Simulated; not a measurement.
Input

```yaml
crystal:
  lattice:
    - [-4.3191676991, 4.3191676991, 4.3191676991]
    - [4.3191676991, -4.3191676991, 4.3191676991]
    - [4.3191676991, 4.3191676991, -4.3191676991]
  atoms:
    - { symbol: Mn, position: [0.3687028108, 1.0, 1.0], spin: 2.481 }
    - { symbol: Mn, position: [0.6110801642, 0.3230815033, 1.0], spin: -0.496 }
    - { symbol: Mn, position: [0.6110801642, 1.0, 0.3230815033], spin: -0.496 }
    - { symbol: Mn, position: [0.8050243025, 0.6275176273, 0.0], spin: 0.25 }
    - { symbol: Mn, position: [0.8050243025, 0.0, 0.6275176273], spin: 0.25 }
    - { symbol: Mn, position: [0.8224933248, 0.1949756975, 0.1949756975], spin: 0.25 }
    - { symbol: Mn, position: [1.0, 0.3687028108, 1.0], spin: 2.481 }
    - { symbol: Mn, position: [0.3230815033, 0.6110801642, 1.0], spin: -0.496 }
    - { symbol: Mn, position: [1.0, 0.6110801642, 0.3230815033], spin: -0.496 }
    - { symbol: Mn, position: [0.6275176273, 0.8050243025, 1.0], spin: 0.25 }
    - { symbol: Mn, position: [0.0, 0.8050243025, 0.6275176273], spin: 0.25 }
    - { symbol: Mn, position: [0.1949756975, 0.8224933248, 0.1949756975], spin: 0.25 }
    - { symbol: Mn, position: [1.0, 1.0, 0.3687028108], spin: 2.481 }
    - { symbol: Mn, position: [1.0, 0.3230815033, 0.6110801642], spin: -0.496 }
    - { symbol: Mn, position: [0.3230815033, 1.0, 0.6110801642], spin: -0.496 }
    - { symbol: Mn, position: [1.0, 0.6275176273, 0.8050243025], spin: 0.25 }
    - { symbol: Mn, position: [0.6275176273, 1.0, 0.8050243025], spin: 0.25 }
    - { symbol: Mn, position: [0.1949756975, 0.1949756975, 0.8224933248], spin: 0.25 }
    - { symbol: Mn, position: [0.0, 0.0, 0.0], spin: 2.991 }
    - { symbol: Mn, position: [0.6312971892, 0.6312971892, 0.6312971892], spin: 2.481 }
    - { symbol: Mn, position: [0.3889198358, 0.3889198358, 0.7120013391], spin: -0.496 }
    - { symbol: Mn, position: [0.7120013391, 0.3889198358, 0.3889198358], spin: -0.496 }
    - { symbol: Mn, position: [0.3889198358, 0.7120013391, 0.3889198358], spin: -0.496 }
    - { symbol: Mn, position: [0.6769184967, 0.6769184967, 0.2879986609], spin: -0.496 }
    - { symbol: Mn, position: [0.2879986609, 0.6769184967, 0.6769184967], spin: -0.496 }
    - { symbol: Mn, position: [0.6769184967, 0.2879986609, 0.6769184967], spin: -0.496 }
    - { symbol: Mn, position: [0.3724823727, 0.3724823727, 0.1775066752], spin: 0.25 }
    - { symbol: Mn, position: [0.1775066752, 0.3724823727, 0.3724823727], spin: 0.25 }
    - { symbol: Mn, position: [0.3724823727, 0.1775066752, 0.3724823727], spin: 0.25 }
hamiltonian:
  xc: pbe
  pseudopotentials:
    kind: paw
    paw:
      Mn: "pseudopotentials/Mn.paw"
basis:
  ecutwfc: 420
  fft_grid_basis: typed
kpoints:
  mp_grid: { grid: [4, 4, 4], shift: [0, 0, 0] }
magnetization:
  spin_polarized: true
scf:
  occupations: { method: fermi_dirac, width: 0.05 }
```

and its output:

```
Engine: dft, x86_64-unknown-linux-gnu
Pseudopotentials: kind: paw
Pseudopotential: Mn, paw, valence charge 15, recommended cutoff 420 eV (normal) 
Functional definition: PBE
  parameter kappa = 0.804
  parameter beta = 0.06672455060314922
  exchange = pbe_x(kappa = kappa, mu = beta*pi^2/3)
  correlation = pbe_c(beta = beta)
Crystal: 29 atoms, lattice volume = 322.300 Å³
Basis set: ecut = 420 eV, 6363 PW (Γ)
Bands: 275, of which v1, the nominal top of the filled ones, is band 218 counted from 1 (217 counted from 0)
Symmetry: 24 space group operations
Space group: I-43m (ITA 217), of the structure as read, at distance tolerance 6.9e-5 Å
Magnetic group: BNS 217.78 (UNI 1580), of the structure as read, at distance tolerance 6.9e-5 Å
k-points: 8 of 64 (time reversal used)
Non-local potential: Mn, projectors of the file, l = 0: 3, l = 1: 2, l = 2: 3, l = 3: 1
PAW form: soft (Blöchl's): semilocal exchange-correlation on the pseudo side does not see the compensation charge
PAW one-centre angular grid: Mn, 590 points (default); XC on 64 Gauss nodes
Initial density: superposition of atomic densities (chi_scale 0.1, normalization cell)
Starting moments: Σ|m| = 21.867 μB on 29 of 29 sites
Initial wavefunctions: pseudopotential atomic-orbital guess
Functional: x = pbe(κ = 0.804, μ = 0.2195149727645171), c = pbe(β = 0.06672455060314922)
SCF iter   1: F=—  HF=-113066.242482 eV  |F-HF|=—  |Δ(HF+E_count)|=         —  Δρ=6.94e-2 (↑6.94e-2 ↓6.77e-2)  dr2=4.06e1  dr2_m=5.59e-1  M=8.284 μB ∫|m|=18.721 μB  β_m=0.30  ethr=3.10e-3  ⟨swp⟩=3.4  Hψ=12207  notcnv=0
Mixer restart at iter 1: flushing history
spin=Collinear: Kerker preconditioning applied to the charge; magnetization (m = ρ↑ − ρ↓) channel mixes plain (no charge-response kernel on spin).
SCF iter   2: F=—  HF=-113049.642395 eV  |F-HF|=—  |Δ(HF+E_count)|=    1.66e1  Δρ=2.99e-2 (↑2.99e-2 ↓2.96e-2)  dr2=8.69e0  dr2_m=1.20e-1  M=8.502 μB ∫|m|=19.392 μB  β_m=0.40  ethr=3.10e-3  ⟨swp⟩=3.0  Hψ=7675  notcnv=0  defer=302
SCF iter   3: F=—  HF=-113058.916365 eV  |F-HF|=—  |Δ(HF+E_count)|=    9.27e0  Δρ=1.07e-2 (↑1.07e-2 ↓1.05e-2)  dr2=1.20e0  dr2_m=5.88e-2  M=8.748 μB ∫|m|=19.963 μB  β_m=0.70  ethr=2.00e-3  ⟨swp⟩=2.3  Hψ=6572  notcnv=0  defer=299
SCF iter   4: F=—  HF=-113066.541242 eV  |F-HF|=—  |Δ(HF+E_count)|=    7.62e0  Δρ=7.24e-3 (↑5.79e-3 ↓7.24e-3)  dr2=5.79e-1  dr2_m=2.93e-2  M=8.954 μB ∫|m|=20.447 μB  β_m=0.85  ethr=2.77e-4  ⟨swp⟩=3.4  Hψ=7985  notcnv=0  defer=202
SCF iter   5: F=—  HF=-113066.720600 eV  |F-HF|=—  |Δ(HF+E_count)|=   1.79e-1  Δρ=1.08e-2 (↑1.08e-2 ↓2.75e-3)  dr2=3.94e-1  dr2_m=5.75e-2  M=9.211 μB ∫|m|=20.938 μB  β_m=0.66  ethr=1.33e-4  ⟨swp⟩=3.9  Hψ=8068  notcnv=0  defer=202
...
SCF iter  20: F=-113066.774043 eV  HF=-113066.774043 eV  |F-HF|=3.85e-8  |Δ(HF+E_count)|=   2.62e-9  Δρ=1.50e-6 (↑1.50e-6 ↓1.31e-6)  dr2=4.01e-8  dr2_m=1.03e-10  M=9.332 μB ∫|m|=23.929 μB  ethr=1.50e-12  ⟨swp⟩=7.5  Hψ=13184  notcnv=0
SCF 1 converged in 20 iterations: F = -113066.774043 eV  dr2 = 4.01e-8
Initial density: read from a saved state, or passed on in memory by an earlier SCF of this step, an earlier step, the calling program or the single point that the run made first
Starting moments: Σ|m| = 21.867 μB on 29 of 29 sites; this step starts from the density that it was given
Initial wavefunctions: those read from a saved state, or passed on in memory by an earlier step or the calling program
iter 1 solved again at ethr=9.21e-12 eV; its pass at ethr=2.30e-7 eV (dr2=4.01e-8 eV) is discarded
SCF iter   1: F=—  HF=-113066.774043 eV  |F-HF|=—  |Δ(HF+E_count)|=         —  Δρ=1.50e-6 (↑1.50e-6 ↓1.31e-6)  dr2=4.01e-8  dr2_m=1.03e-10  M=9.332 μB ∫|m|=23.929 μB  ethr=9.21e-12  ⟨swp⟩=1.0  Hψ=16661  notcnv=0
spin=Collinear: Kerker preconditioning applied to the charge; magnetization (m = ρ↑ − ρ↓) channel mixes plain (no charge-response kernel on spin).
SCF iter   2: F=—  HF=-113070.462694 eV  |F-HF|=—  |Δ(HF+E_count)|=    3.69e0  Δρ=8.86e-2 (↑8.86e-2 ↓7.74e-2)  dr2=1.13e2  dr2_m=2.69e-1  M=5.209 μB ∫|m|=12.985 μB  ethr=2.30e-7  ⟨swp⟩=1.0  Hψ=25536  notcnv=0
SCF iter   3: F=—  HF=-113066.784571 eV  |F-HF|=—  |Δ(HF+E_count)|=    3.68e0  Δρ=4.97e-3 (↑4.97e-3 ↓2.76e-3)  dr2=2.63e-1  dr2_m=4.52e-3  M=9.342 μB ∫|m|=23.592 μB  ethr=2.26e-6  ⟨swp⟩=1.1  Hψ=13513  notcnv=0
SCF iter   4: F=—  HF=-113066.774067 eV  |F-HF|=—  |Δ(HF+E_count)|=   1.05e-2  Δρ=1.90e-4 (↑1.90e-4 ↓1.52e-4)  dr2=6.99e-4  dr2_m=1.51e-6  M=9.331 μB ∫|m|=23.910 μB  ethr=2.30e-7  ⟨swp⟩=1.0  Hψ=9383  notcnv=0
an SCF towards the filling of the open d shells in which the orbitals that avoid the neighbouring atoms hold both spins ahead of the others, with the run's symmetry operations kept, reached no lower state that the run goes on to. This is no proof of a minimum
SCF converged after 20 iterations
Magnetization: 9.3316 μB (222.1658 up, 212.8342 down)
Absolute magnetization: 23.9314 μB (∫|ρ↑−ρ↓|, with the PAW one-centre terms)
Spin contamination: 5.6184 ħ² per cell (⟨S²⟩ above its minimum at these occupations)
Per-site moments (μB) at R_I (Å): [(2.473478492980431, 1.0277704521634958), (-0.529748733756972, 0.9305636372885051), (-0.5297487337569733, 0.9305636372885051), (0.24059643348405294, 0.8945069154970727), (0.24059643348405194, 0.8945069154970727), (0.24059643348405252, 0.8945069154970724), (2.473478492980432, 1.0277704521634958), (-0.5297487337569723, 0.9305636372885051), (-0.5297487337569715, 0.9305636372885051), (0.24059643348405257, 0.8945069154970727), (0.24059643348405238, 0.8945069154970727), (0.24059643348405244, 0.8945069154970724), (2.4734784929804383, 1.0277704521634958), (-0.5297487337569714, 0.9305636372885051), (-0.5297487337569732, 0.9305636372885051), (0.24059643348405263, 0.8945069154970727), (0.24059643348405213, 0.8945069154970727), (0.24059643348405266, 0.8945069154970722), (2.97402375699949, 1.1055260801592954), (2.4734784929804334, 1.0277704521634963), (-0.5297487337569728, 0.9305636372885051), (-0.5297487337569731, 0.9305636372885051), (-0.5297487337569725, 0.9305636372885051), (-0.5297487337569718, 0.9305636372885048), (-0.5297487337569724, 0.9305636372885048), (-0.5297487337569718, 0.9305636372885048), (0.2405964334840528, 0.8945069154970722), (0.24059643348405232, 0.8945069154970724), (0.24059643348405238, 0.8945069154970724)]
Free energy (F): -113066.774043 eV
Harris-Foulkes:  -113066.774043 eV  (|F-HF|=3.85e-8)
Internal energy: -113066.485538 eV  (E = F + TS)
E sigma→0 (E₀):  -113066.629791 eV
Entropy (-TS):   -0.288505 eV (-9.948 meV/atom)
Fermi energy:    19.655642 eV
--- Per-component energies (eV) ---
  E_band       = -4882.738967
  E_kinetic    = 8923.366859
  E_local      = -46768.950287  (includes V_loc(G=0)·N_el)
  E_nonlocal   = 6877.413683
  E_hartree    = 19443.084816
  E_xc         = -3351.170342
  E_vxc        = -4294.100543  (∫ρ·V_xc dr)
  E_paw        = -37603.953154  (= ΣΔE_a)
  E_vpaw       = -8506.635144  (= ΣTr[D̂ρ^β])
  E_aug_tail   = -0.000274  (compensation charges beyond the density's cutoff)
  E_ewald      = -60586.276838
  E_smearing   = -0.288505  (= −TS)
  E_closure    = -0.000000  (closes the sum)
  Σ components = -113066.774043   (vs F -113066.774043, Δ=0.00e0)
```

The run behind this (29 atoms in its input) took 97 s on 8 threads (processor not recorded). The program was a development build.
